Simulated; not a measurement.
# TiAs (F-43m): notebook

Runs on TiAs. Level: r2SCAN+U. Tasks: relaxation of cell and atoms.

Program: an electronic-structure code. These are calculated values, not measurements. Logs are shortened: lines on timing, memory, paths and dates and some standing lists are left out, and cuts for length are marked.

## (1) The structure

Symmetry: F-43m, No. 216, cubic system. The conventional cell has a = 5.763 Å, b = 5.763 Å, c = 5.763 Å, α = 90.00°, β = 90.00°, γ = 90.00°. Ti (site symmetry -43m) has 4 As at 2.50 Å as nearest neighbours. As (site symmetry -43m) has 4 Ti at 2.50 Å as nearest neighbours.

The cell was built by a generator and needn't be a form met in nature.

## (2) Relaxation of cell and atoms, r2SCAN+U

The input, input.yaml:

```yaml
crystal:
  lattice:
    - [0.0, 2.88157, 2.88157]
    - [2.88157, 0.0, 2.88157]
    - [2.88157, 2.88157, 0.0]
  atoms:
    - { symbol: Ti, position: [0.0, 0.0, 0.0] }
    - { symbol: As, position: [0.75, 0.75, 0.75] }
hamiltonian:
  xc: r2scan
  pseudopotentials: { kind: paw }
  hubbard: { sites: [{ species: Ti, l: d, u_eff: 5.0 }] }
kpoints:
  mp_grid: { grid: [8, 8, 8] }
scf:
  occupations: { method: fermi_dirac, width: 0.05 }
output:
  forces: true
  stress: true
  eigenvalues: true
relax:
  f_tol: 0.01
  max_steps: 40
  cell: { stress_tol: 0.05 }
```

Potentials or basis: built-in PAW.

Run with:

```
dft run input.yaml --threads 2 --pin off --max-ram 5632MiB --backend cpu --events-out ev --progress --plain --runs-dir out
```

What it wrote:

```text
Warning: RAYON_NUM_THREADS=2 ignored (pool sized by the plan → 2); use --threads N
Ti: projections on atomic orbitals take those of the free atom [Ne] 3s2 3p6 3d2 4s2, of charge +0.00 (hamiltonian.pseudopotentials.projection_atoms); the dataset's partial waves leave at most 4.1e-7 of an orbital's norm unspanned inside its sphere
As: projections on atomic orbitals take those of the free atom [Ar] 3d10 4s2 4p3, of charge +0.00 (hamiltonian.pseudopotentials.projection_atoms); the dataset's partial waves leave at most 1.7e-6 of an orbital's norm unspanned inside its sphere
Engine: dft, x86_64-unknown-linux-gnu
Pseudopotentials: kind: paw
Pseudopotential: Ti, paw, valence charge 12, recommended cutoff 500 eV (meta_gga), Ti.paw
Pseudopotential: As, paw, valence charge 15, recommended cutoff 500 eV (meta_gga), As.paw
Functional definition: r2SCAN
  parameter k0 = 0.174
  parameter k1 = 0.065
  parameter a1 = 4.9479
  exchange = r2scan_x(k0 = k0, k1 = k1, a1 = a1)
  correlation = r2scan_c
Crystal: 2 atoms, lattice volume = 47.854 Å³
Basis set: ecut = 500 eV, 1243 PW (Γ), exchange–correlation on 120×120×120 points (64 copies of the dense FFT grid, shifted against one another)
Bands: 18, of which v1, the nominal top of the filled ones, is band 14 counted from 1 (13 counted from 0)
Symmetry: 24 space group operations
Space group: F-43m (ITA 216), of the structure as read, at distance tolerance 3.6e-5 Å
k-points: 29 of 512 (time reversal used)
Non-local potential: Ti, projectors of the file, l = 0: 3, l = 1: 2, l = 2: 3, l = 3: 1
Non-local potential: As, projectors of the file, l = 0: 2, l = 1: 2, l = 2: 3, l = 3: 1
PAW form: soft (Blöchl's): semilocal exchange-correlation on the pseudo side does not see the compensation charge
PAW frozen core: Ti, regenerated for the run's functional (the file was generated under x = pbe(κ = 0.804, μ = 0.2195149727645171), c = pbe(β = 0.06672455060314922))
PAW frozen core: As, regenerated for the run's functional (the file was generated under x = pbe(κ = 0.804, μ = 0.2195149727645171), c = pbe(β = 0.06672455060314922))
PAW one-centre angular grid: Ti, 590 points (default); XC on 160 Gauss nodes
PAW one-centre angular grid: As, 590 points (default); XC on 160 Gauss nodes
Initial density: superposition of atomic densities (chi_scale 0.1, normalization cell, long waves kept (reshape's long-wave potential 0.00 eV rms))
Initial wavefunctions: pseudopotential atomic-orbital guess
Functional: x = r2scan, c = r2scan; τ floored in thin density (d = 2e-4 eV/Å³)
SCF iter   1: F=—  HF=-7364.944617 eV  |F-HF|=—  |Δ(HF+E_count)|=         —  Δρ=4.94e-2  dr2=1.28e0  dr2_τ=3.65e-2  ethr=3.10e-3  ⟨swp⟩=5.5  Hψ=2150  notcnv=0
preconditioner: auto → Kerker (q_TF=auto, 2.480 Å⁻¹)  [metal: Δε(μ)=0.024 eV  Ē_g=6.836 eV  σ=0.050 eV  W_gap=0.12  n_scr=14 (ndim 8)  ℏωp=16.1 eV  f_vac=0.000  D(μ)=2.19/eV (n_scr^D=14)]
SCF iter   2: F=—  HF=-7365.110376 eV  |F-HF|=—  |Δ(HF+E_count)|=   1.66e-1  Δρ=2.89e-2  dr2=2.66e-1  dr2_τ=2.25e-2  ethr=3.10e-3  ⟨swp⟩=2.6  Hψ=1101  notcnv=0
SCF iter   3: F=—  HF=-7365.369416 eV  |F-HF|=—  |Δ(HF+E_count)|=   2.59e-1  Δρ=1.86e-2  dr2=1.29e-1  dr2_τ=4.60e-3  ethr=9.84e-4  ⟨swp⟩=2.0  Hψ=652  notcnv=0
SCF iter   4: F=—  HF=-7365.497057 eV  |F-HF|=—  |Δ(HF+E_count)|=   1.28e-1  Δρ=3.97e-3  dr2=1.51e-2  dr2_τ=3.22e-4  ethr=4.76e-4  ⟨swp⟩=3.2  Hψ=1125  notcnv=0
SCF iter   5: F=—  HF=-7365.495402 eV  |F-HF|=—  |Δ(HF+E_count)|=   1.66e-3  Δρ=2.53e-3  dr2=4.71e-3  dr2_τ=2.12e-4  ethr=5.59e-5  ⟨swp⟩=2.0  Hψ=1038  notcnv=0
SCF iter   6: F=—  HF=-7365.496231 eV  |F-HF|=—  |Δ(HF+E_count)|=   8.30e-4  Δρ=1.60e-3  dr2=1.48e-3  dr2_τ=3.98e-5  ethr=1.75e-5  ⟨swp⟩=2.3  Hψ=785  notcnv=0
SCF iter   7: F=—  HF=-7365.496478 eV  |F-HF|=—  |Δ(HF+E_count)|=   2.47e-4  Δρ=5.93e-4  dr2=2.90e-4  dr2_τ=8.15e-6  ethr=5.48e-6  ⟨swp⟩=2.7  Hψ=919  notcnv=0
SCF iter   8: F=—  HF=-7365.496475 eV  |F-HF|=—  |Δ(HF+E_count)|=   3.29e-6  Δρ=8.71e-5  dr2=4.76e-6  dr2_τ=3.62e-7  ethr=1.08e-6  ⟨swp⟩=2.0  Hψ=623  notcnv=0
SCF iter   9: F=—  HF=-7365.496477 eV  |F-HF|=—  |Δ(HF+E_count)|=   2.76e-6  Δρ=6.55e-5  dr2=2.72e-6  dr2_τ=7.47e-8  ethr=1.76e-8  ⟨swp⟩=2.0  Hψ=653  notcnv=0
SCF iter  10: F=-7365.496478 eV  HF=-7365.496478 eV  |F-HF|=4.73e-8  |Δ(HF+E_count)|=   2.52e-7  Δρ=6.17e-6  dr2=1.89e-8  dr2_τ=2.34e-10  ethr=3.70e-10  ⟨swp⟩=3.1  Hψ=2063  notcnv=0
SCF 1 converged in 10 iterations: F = -7365.496478 eV  dr2 = 1.89e-8
relax step   1: F+E_penalty+E_count = -7365.49647768 eV  Δ(F+E_penalty+E_count) = +0.000e0 eV  max|allowed force component| = 8.095e-17 eV/Å  Δτ_max = 0.0000 Å  P = +3.277 GPa  Ω = 47.854 Å³  (10 SCF iters, dr2 threshold 1.00e-7 eV, accepted)
[... 20 lines left out ...]
SCF iter   4: F=-7365.516141 eV  HF=-7365.516141 eV  |F-HF|=1.54e-9  |Δ(HF+E_count)|=   1.03e-7  Δρ=1.54e-5  dr2=8.74e-8  dr2_τ=6.28e-9  ethr=7.41e-10  ⟨swp⟩=2.9  Hψ=1996  notcnv=0
SCF 3 converged in 4 iterations: F = -7365.516141 eV  dr2 = 8.74e-8
relax step   3: F+E_penalty+E_count = -7365.51614107 eV  Δ(F+E_penalty+E_count) = -2.587e-4 eV  max|allowed force component| = 5.204e-17 eV/Å  Δτ_max = 0.0000 Å  P = -0.018 GPa  Ω = 49.911 Å³  energy of the carried Pulay correction = -5.599e-4 eV  (4 SCF iters, dr2 threshold 2.00e-7 eV, accepted)
Basis set: ecut = 500 eV, 1243 PW (Γ), exchange–correlation on 128×128×128 points (64 copies of the dense FFT grid, shifted against one another)
Initial wavefunctions: pseudopotential atomic-orbital guess (no wavefunctions were taken with the density)
iter 1 solved again at ethr=5.36e-8 eV; its pass at ethr=3.10e-3 eV (dr2=1.45e-5 eV) is discarded
SCF iter   1: F=—  HF=-7365.516725 eV  |F-HF|=—  |Δ(HF+E_count)|=         —  Δρ=9.34e-5  dr2=4.15e-7  dr2_τ=2.70e-6  ethr=5.36e-8  ⟨swp⟩=3.0  Hψ=3561  notcnv=0
preconditioner: auto → LDOS  [insulator: Δε(μ)=0.356 eV  Ē_g=6.597 eV  σ=0.050 eV  W_gap=0.64  n_scr=14 (ndim 8)  ℏωp=15.8 eV  f_vac=0.013  D(μ)=1.46/eV (n_scr^D=14)  ε∞_Penn≈6.7  β→1.0]
SCF iter   2: F=—  HF=-7365.516748 eV  |F-HF|=—  |Δ(HF+E_count)|=   2.29e-5  Δρ=2.64e-5  dr2=3.34e-7  dr2_τ=2.32e-8  ethr=1.54e-9  ⟨swp⟩=2.0  Hψ=922  notcnv=0
SCF iter   3: F=—  HF=-7365.516747 eV  |F-HF|=—  |Δ(HF+E_count)|=   1.75e-7  Δρ=1.49e-5  dr2=6.67e-8  dr2_τ=9.74e-9  ethr=1.24e-9  ⟨swp⟩=2.0  Hψ=856  notcnv=0
SCF iter   4: F=—  HF=-7365.516747 eV  |F-HF|=—  |Δ(HF+E_count)|=   4.88e-8  Δρ=8.65e-6  dr2=4.20e-8  dr2_τ=3.01e-9  ethr=2.47e-10  ⟨swp⟩=2.0  Hψ=801  notcnv=0
SCF iter   5: F=—  HF=-7365.516747 eV  |F-HF|=—  |Δ(HF+E_count)|=   2.51e-9  Δρ=3.28e-6  dr2=7.10e-9  dr2_τ=2.51e-10  ethr=1.55e-10  ⟨swp⟩=2.1  Hψ=812  notcnv=0
SCF iter   6: F=—  HF=-7365.516747 eV  |F-HF|=—  |Δ(HF+E_count)|=   1.10e-9  Δρ=8.18e-7  dr2=3.12e-10  dr2_τ=3.26e-11  ethr=2.63e-11  ⟨swp⟩=2.0  Hψ=629  notcnv=0
SCF iter   7: F=—  HF=-7365.516747 eV  |F-HF|=—  |Δ(HF+E_count)|=  2.98e-10  Δρ=3.89e-7  dr2=5.72e-11  dr2_τ=3.06e-12  ethr=1.15e-12  ⟨swp⟩=2.3  Hψ=740  notcnv=0
SCF iter   8: F=-7365.516747 eV  HF=-7365.516747 eV  |F-HF|=9.09e-13  |Δ(HF+E_count)|=  2.82e-11  Δρ=1.08e-7  dr2=2.61e-12  dr2_τ=2.79e-13  ethr=1.00e-12  ⟨swp⟩=5.9  Hψ=2007  notcnv=0
SCF 4 converged in 8 iterations: F = -7365.516747 eV  dr2 = 2.61e-12
relax step   4: F+E_penalty+E_count = -7365.51674746 eV  Δ(F+E_penalty+E_count) = -6.064e-4 eV  max|allowed force component| = 6.447e-17 eV/Å  Δτ_max = 0.0000 Å  P = -0.013 GPa  Ω = 49.911 Å³  stress off target by 1.31e-2 GPa  SCF on the basis re-selected at this cell (its energy is not comparable with the rows above)  (8 SCF iters)
basis re-selected at this cell: Δ(F+E_penalty+E_count) = -6.064e-4 eV, ΔP = +0.005 GPa vs the last step (what re-selecting the basis moved, of the pressure what is left beyond the Pulay correction that the steps carried, after the strain that the cell walked since its last selection, with what the two solves' SCF thresholds leave and, on support functions, any second-order correction that the steps lacked; it is no measure of the basis error at this ecutwfc). The dense FFT grid was sized anew with the basis: this SCF ran on 32×32×32 points, the steps before it on 30×30×30, so part of this shift can come from that change (see relax.cell in the input reference). This SCF's stress stands 1.31e-2 GPa from its target on what of the cell is left free (relax.cell.stress_tol is 5.00e-2 GPa) and its largest allowed force component is 6.45e-17 eV/Å (relax.f_tol is 1.00e-2 eV/Å): within both
SCF converged after 8 iterations
Free energy (F): -7365.516747 eV
Harris-Foulkes:  -7365.516747 eV  (|F-HF|=9.09e-13)
Internal energy: -7365.505074 eV  (E = F + TS)
E sigma→0 (E₀):  -7365.510911 eV
Entropy (-TS):   -0.011674 eV (-5.837 meV/atom)
Fermi energy:    8.980831 eV
--- Per-component energies (eV) ---
  E_band       = -503.941668
  E_kinetic    = 373.011404
  E_local      = -3081.087989  (includes V_loc(G=0)·N_el)
  E_nonlocal   = -662.989316
  E_hartree    = 1513.373349
  E_xc         = -166.701611
  E_vxc        = -216.231912  (∫ρ·V_xc dr)
  E_hubbard    = 4.022503  (on-site DFT+U / exact-exchange correction)
  E_vhub       = 1.806524  (the Hubbard potential's part of the band-sum identity)
  E_paw        = -2903.670382  (= ΣΔE_a)
  E_vpaw       = 41.412398  (= ΣTr[D̂ρ^β])
  E_aug_tail   = 0.000098  (compensation charges beyond the density's cutoff)
  E_vtau       = 13.390394  (kinetic-family band-sum trace: ∫τ·v_τ [+ j·A + Jᵃ·Aᵃ] dr)
  E_ewald      = -2439.752265
  E_core_change = -1.710865  (= ΣΔE_core)
  E_smearing   = -0.011674  (= −TS)
  E_closure    = -0.000000  (closes the sum)
  Σ components = -7365.516747   (vs F -7365.516747, Δ=0.00e0)
--- Forces (eV/Å), atoms counted from 1 ---
  atom   1  Ti     0.00000000     0.00000000     0.00000000
  atom   2  As    -0.00000000    -0.00000000    -0.00000000
  max |Σ_I F_I| component: 9.31e-17 eV/Å
--- Stress (GPa, compression-positive) ---
       -0.013068       0.000000       0.000000
        0.000000      -0.013068       0.000000
        0.000000       0.000000      -0.013068
  P = ⅓ Tr σ = -0.0131 GPa (-0.131 kbar)
--- Band table (eV; the first three rows and the last of 29) ---
  k-point 0: bands = ["-52.3800", "-27.6017", "-27.6017", "-27.6017", "-27.0647", "-27.0647", "-27.0098", "-27.0098", "-27.0098", "-3.4723", "5.8279", "5.8279", "5.8279", "10.8100", "10.8100", "11.4432", "12.7388", "12.7388"]
  k-point 1: bands = ["-52.3798", "-27.6002", "-27.6002", "-27.5963", "-27.0649", "-27.0649", "-27.0187", "-27.0117", "-27.0117", "-3.3532", "5.5322", "5.8816", "5.8816", "10.7036", "10.7036", "11.3803", "12.5765", "12.5765"]
  k-point 2: bands = ["-52.3793", "-27.5967", "-27.5967", "-27.5826", "-27.0652", "-27.0652", "-27.0407", "-27.0162", "-27.0162", "-3.0435", "4.9040", "6.0148", "6.0148", "10.4145", "10.5066", "10.5066", "12.1877", "12.1877"]
  k-point 28: bands = ["-52.3784", "-27.5879", "-27.5795", "-27.5558", "-27.0771", "-27.0675", "-27.0629", "-27.0408", "-27.0331", "-2.2195", "5.2427", "5.2440", "6.1800", "8.0231", "9.0847", "9.7021", "11.1704", "11.7434"]
Occupation matrices written to <dir>
--- Relaxed structure (3 steps of the walk, 3 accepted, 1 SCFs on fresh bases) ---
  F+E_penalty+E_count = -7365.51674746 eV   max|allowed force component| = 6.447e-17 eV/Å   (the final SCF, on the basis selected at the relaxed cell)
  cell:  # Å, volume = 49.9114 Å³
    - [3.1846075205597446e-34, 2.922290252246558, 2.922290252246558]
    - [2.922290252246558, 5.923369988241123e-34, 2.922290252246558]
    - [2.922290252246558, 2.922290252246558, 9.744899012912816e-34]
  atoms:
    - { symbol: Ti, position: [1.0234282794944961e-34, -9.677315023791493e-35, -2.3740751245416543e-34] }
    - { symbol: As, position: [0.75, 0.75, 0.75] }
```

Run time: 16 s. Hardware: 2 threads of Intel Xeon Platinum 8375C at 2.90GHz (Ice Lake), shared host; peak memory 0.59 GiB.

What came out:

```yaml
Free_energy: -7365.5167 eV
Relaxed_volume: 24.96 Å³/atom
Relaxed_cell: a = 4.133 Å, b = 4.133 Å, c = 4.133 Å, α = 60.00°, β = 60.00°, γ = 60.00°
Space_group_after_relaxing_to_0.05_Å: F-43m (No. 216)
Energy_gained_by_relaxing: 10.1 meV/atom
Ionic_steps: 4
Pressure_after_relaxing: 0.0 GPa
Band_gap_on_the_k_mesh: none (metal or under the smearing width)
```

The path:
| step | energy change (eV) | largest force (eV/Å) | volume (Å³) |
| --- | --- | --- | --- |
| 1 | 0.0000 | 0.0000 | 47.85 |
| 2 | -0.0194 | 0.0000 | 50.11 |
| 3 | -0.0197 | 0.0000 | 49.91 |
| 4 | -0.0203 | 0.0000 | 49.91 |

Final structure:
```xyz
2
Lattice="0.0000 2.9223 2.9223 2.9223 0.0000 2.9223 2.9223 2.9223 0.0000" Properties=species:S:1:pos:R:3 pbc="T T T"
Ti    0.0000    0.0000    0.0000
As    4.3834    4.3834    4.3834
```

Levels at points of the mesh, in eV from the Fermi level:
```
             k point  band 10  band 11  band 12  band 13  band 14  band 15  band 16  band 17
  (0.00, 0.00, 0.00)   -12.45    -3.15    -3.15    -3.15     1.83     1.83     2.46     3.76
 (0.00, 0.00, -0.50)   -11.52    -4.88    -2.77    -2.77     0.14     1.42     1.42     2.55
(0.00, -0.50, -0.50)   -11.22    -4.59    -2.63    -2.63    -0.95     0.64     0.64     1.85
```

Eigenvalues of the final occupation matrices:
```csv
site,spin,trace,eigenvalues
site 1,1,1.25,0.05 0.05 0.38 0.38 0.38
```

Caveat: the plane-wave basis is chosen anew once the cell has moved, so the energies of steps on either side of that aren't comparable; U without spin polarisation on a metal has little footing; the PAW data sets come from PBE, with cores solved anew for the run's functional, which leaves a small shift of forces and pressure; the U is typed as a test and isn't derived for this compound.

## (3) Relaxation of cell and atoms, r2SCAN+U

input.yaml, as its differences from that of step 2:

```diff
@@ -11,3 +11,3 @@
   pseudopotentials: { kind: paw }
-  hubbard: { sites: [{ species: Ti, l: d, u_eff: 5.0 }] }
+  hubbard: { sites: [{ species: Ti, l: d, u_eff: 6.0 }] }
 kpoints:
@@ -20,2 +20,6 @@
   eigenvalues: true
+  write_density: true
+  write_potential: true
+  elf: true
+  volumetric_format: npy
 relax:
```

Potentials or basis: built-in PAW.

Run with:

```
dft run input.yaml --threads 2 --pin off --max-ram 5632MiB --backend cpu --events-out ev --progress --plain --runs-dir out
```

It took 19 s on 2 threads of Intel Xeon Platinum 8375C at 2.90GHz (Ice Lake), shared host; peak memory 0.57 GiB.

The run converged. Its results:

- Free energy: -7364.7205 eV
- Relaxed volume: 25.20 Å³/atom
- Relaxed cell: a = 4.146 Å, b = 4.146 Å, c = 4.146 Å, α = 60.00°, β = 60.00°, γ = 60.00°
- Space group after relaxing (to 0.05 Å): F-43m (No. 216)
- Energy gained by relaxing: 15.5 meV/atom
- Ionic steps: 4
- Pressure after relaxing: 0.0 GPa
- Band gap on the k mesh: none (metal or under the smearing width)

Step by step:
```csv
step,energy change (eV),largest force (eV/Å),volume (Å³)
1,0.0000,0.0000,47.85
2,-0.0297,0.0000,50.68
3,-0.0302,0.0000,50.40
4,-0.0310,0.0000,50.40
```

Final structure:
```cif
data_structure
_symmetry_space_group_name_H-M 'P 1'
_symmetry_Int_Tables_number 1
_cell_length_a 4.1463
_cell_length_b 4.1463
_cell_length_c 4.1463
_cell_angle_alpha 60.000
_cell_angle_beta 60.000
_cell_angle_gamma 60.000
_cell_volume 50.40
loop_
_atom_site_label
_atom_site_type_symbol
_atom_site_fract_x
_atom_site_fract_y
_atom_site_fract_z
_atom_site_occupancy
Ti1 Ti 0.00000 0.00000 0.00000 1
As1 As 0.75000 0.75000 0.75000 1
```

Levels at points of the mesh, in eV from the Fermi level:
| k point | band 9 | band 10 | band 11 | band 12 | band 13 | band 14 | band 15 | band 16 | band 17 | band 18 |
| --- | --- | --- | --- | --- | --- | --- | --- | --- | --- | --- |
| (0.00, 0.00, 0.00) | -36.00 | -12.45 | -3.14 | -3.14 | -3.14 | 2.21 | 2.21 | 2.37 | 3.67 | 3.67 |
| (0.00, 0.00, -0.50) | -36.01 | -11.51 | -4.90 | -2.75 | -2.75 | 0.12 | 1.54 | 1.54 | 2.73 | 2.73 |
| (0.00, -0.50, -0.50) | -36.03 | -11.22 | -4.56 | -2.65 | -2.65 | -0.93 | 0.62 | 0.62 | 2.14 | 2.65 |

Eigenvalues of the final occupation matrices:
| site | spin | trace | eigenvalues |
| --- | --- | --- | --- |
| site 1 | 1 | 1.23 | 0.04 0.04 0.38 0.38 0.38 |

Caveat: the plane-wave basis is chosen anew once the cell has moved, so the energies of steps on either side of that aren't comparable; U without spin polarisation on a metal has little footing; the PAW data sets come from PBE, with cores solved anew for the run's functional, which leaves a small shift of forces and pressure; the U is typed as a test and isn't derived for this compound.

## (4) Relaxation of cell and atoms, r2SCAN+U

input.yaml, as its differences from that of step 3:

```diff
@@ -11,3 +11,3 @@
   pseudopotentials: { kind: paw }
-  hubbard: { sites: [{ species: Ti, l: d, u_eff: 6.0 }] }
+  hubbard: { sites: [{ species: Ti, l: d, u_eff: 8.0 }] }
 kpoints:
@@ -20,6 +20,2 @@
   eigenvalues: true
-  write_density: true
-  write_potential: true
-  elf: true
-  volumetric_format: npy
 relax:
```

Run with:

```
dft run input.yaml --threads 2 --pin off --max-ram 5632MiB --backend cpu --events-out ev --progress --plain --runs-dir out
```

It took 20 s on 2 threads of Intel Xeon Platinum 8375C at 2.90GHz (Ice Lake), shared host; peak memory 0.6 GiB.

It converged, with:

```yaml
Free_energy: -7363.1691 eV
Relaxed_volume: 25.63 Å³/atom
Relaxed_cell: a = 4.170 Å, b = 4.170 Å, c = 4.170 Å, α = 60.00°, β = 60.00°, γ = 60.00°
Space_group_after_relaxing_to_0.05_Å: F-43m (No. 216)
Energy_gained_by_relaxing: 27.8 meV/atom
Ionic_steps: 5
Pressure_after_relaxing: 0.0 GPa
Band_gap_on_the_k_mesh: none (metal or under the smearing width)
```

The path:
| step | energy change (eV) | largest force (eV/Å) | volume (Å³) |
| --- | --- | --- | --- |
| 1 | 0.0000 | 0.0000 | 47.85 |
| 2 | -0.0536 | 0.0000 | 51.70 |
| 3 | -0.0545 | 0.0000 | 51.31 |
| 4 | -0.0545 | 0.0000 | 51.26 |
| 5 | -0.0555 | 0.0000 | 51.26 |

Final structure:
```xyz
2
Lattice="0.0000 2.9485 2.9485 2.9485 0.0000 2.9485 2.9485 2.9485 0.0000" Properties=species:S:1:pos:R:3 pbc="T T T"
Ti    0.0000    0.0000    0.0000
As    4.4227    4.4227    4.4227
```

Levels at points of the mesh, in eV from the Fermi level:
| k point | band 11 | band 12 | band 13 | band 14 | band 15 | band 16 |
| --- | --- | --- | --- | --- | --- | --- |
| (0.00, 0.00, 0.00) | -3.10 | -3.10 | -3.10 | 2.19 | 2.96 | 2.96 |
| (0.00, 0.00, -0.50) | -4.94 | -2.72 | -2.72 | 0.10 | 1.63 | 1.63 |
| (0.00, -0.50, -0.50) | -4.52 | -2.70 | -2.70 | -0.88 | 0.59 | 0.59 |

Eigenvalues of the final occupation matrices:
| site | spin | trace | eigenvalues |
| --- | --- | --- | --- |
| site 1 | 1 | 1.19 | 0.03 0.03 0.38 0.38 0.38 |

Caveat: the plane-wave basis is chosen anew once the cell has moved, so the energies of steps on either side of that aren't comparable; U without spin polarisation on a metal has little footing; the PAW data sets come from PBE, with cores solved anew for the run's functional, which leaves a small shift of forces and pressure; the U is typed as a test and isn't derived for this compound.

## (5) The runs side by side

```csv
U,gap on the mesh (eV),pressure (GPa),relaxed volume (Å³/atom)
Ti d U = 5 eV,none,0.0,24.96
Ti d U = 6 eV,none,0.0,25.20
Ti d U = 8 eV,none,0.0,25.63
```

Alike in all rows: task relaxation of cell and atoms; level r2SCAN+U; potentials or basis built-in PAW; no spin polarisation; cell relaxed; k mesh 8 × 8 × 8; cutoff (eV) 500; smearing fermi-dirac 0.05 eV.

Caveats: the plane-wave basis is chosen anew once the cell has moved, so the energies of steps on either side of that aren't comparable; U without spin polarisation on a metal has little footing; the PAW data sets come from PBE, with cores solved anew for the run's functional, which leaves a small shift of forces and pressure; the U is typed as a test and isn't derived for this compound.

Total energies depend on the potentials used, so only differences within one code and one set of settings carry meaning.
